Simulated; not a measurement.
**Two self-consistent states of GdTl**

Aim: solve GdTl (a cell made from a known one by substitution) from each of its saved states, at one geometry and mesh, and see which is lowest and how they differ.

Method: DFT, PBE, with U_eff = 6.18 eV on Gd f, plane waves, PAW.

**1. The system as given**

Cell: a = 4.443 Å, b = 4.429 Å, c = 4.440 Å, α = 59.92°, β = 59.93°, γ = 59.91°. First neighbours, in Å: Gd1: 6 Tl at 2.93 to 3.34; Tl2: 6 Gd at 2.93 to 3.34.

As a file:

```cif
data_structure
_symmetry_space_group_name_H-M 'P 1'
_symmetry_Int_Tables_number 1
_cell_length_a 4.4433
_cell_length_b 4.4293
_cell_length_c 4.4404
_cell_angle_alpha 59.921
_cell_angle_beta 59.931
_cell_angle_gamma 59.915
_cell_volume 61.69
loop_
_atom_site_label
_atom_site_type_symbol
_atom_site_fract_x
_atom_site_fract_y
_atom_site_fract_z
_atom_site_occupancy
Gd1 Gd 0.96919 0.00201 0.01760 1
Tl1 Tl 0.52590 0.51061 0.48500 1
```

The states: A, Gd1 up (collinear spin); B, no atom with a moment over 0.3 μB (no spin polarisation). Each run reads its own saved solution as saved_state.

**2. Run from state A**

Input file input.yaml:

```yaml
crystal:
  lattice:
    - [0.000681, 3.14346, 3.140297]
    - [3.131369, 0.008324, 3.132655]
    - [3.137636, 3.142084, 0.002057]
  atoms:
    - { symbol: Gd, position: [0.969186, 0.002007, 0.017601] }
    - { symbol: Tl, position: [0.525899, 0.510606, 0.485] }
kpoints:
  mp_grid: { grid: [5, 5, 5], shift: [0.5, 0.5, 0.5] }
magnetization:
  spin_polarized: true
scf:
  occupations: { method: fermi_dirac, width: 0.043 }
  lower_state_search: "off"
  max_iter: 200
hamiltonian:
  pseudopotentials: { kind: paw }
  xc: pbe
  hubbard:
    projectors: all-electron-ortho-atomic
    sites: [{ species: Gd, l: f, u_eff: 6.18 }]
basis:
  ecutwfc: 420
  fft_grid_basis: typed
output:
  forces: true
  stress: true
  eigenvalues: true
  bader: true
  populations: true
  elf: true
  write_potential: true
  volumetric_format: npy
  dos:
    e_range: [-12, 8]
    de: 0.05
    projected: { site_lists: { Gd: [Gd], Tl: [Tl] } }
checkpoint:
  read: saved_state
```

**4. State B: the run**

Edit input.yaml of step 2 so:

```diff
@@ -11,3 +11,3 @@
 magnetization:
-  spin_polarized: true
+  spin_polarized: false
 scf:
```

(Steps that only read results are left out.)

Before running it: what results should come out? Wanted: for each run, free energy; largest site moment; size of the net moment; gap; pressure; largest force.

The runs gave:

```
state  free energy (meV/atom)  largest site moment (μB)  size of the net moment (μB/cell)  gap (eV)  pressure (GPa)  largest force (eV/Å)  SCF cycles
    A                     0.0                      7.31                              8.12     metal             3.1                  0.99           6
    B                  4069.8                         –                                 –     metal             7.7                  0.91          12
```

**Reading.** State A lies lowest, 4069.8 meV per atom under state B. At the same volume their pressures differ by 4.6 GPa. Not all runs allow spin: where it is off, the gap in energy is mostly the cost of forbidding moments, not two ends of one search.

Keep in mind: the k mesh is coarse for a cell without a gap; open f shell without moments.

Time and hardware: of two timed runs behind this (inputs of 2 atoms), the shorter took 37 s of wall time and the longer 45 s, on one thread (processor not recorded). The program was a development build.
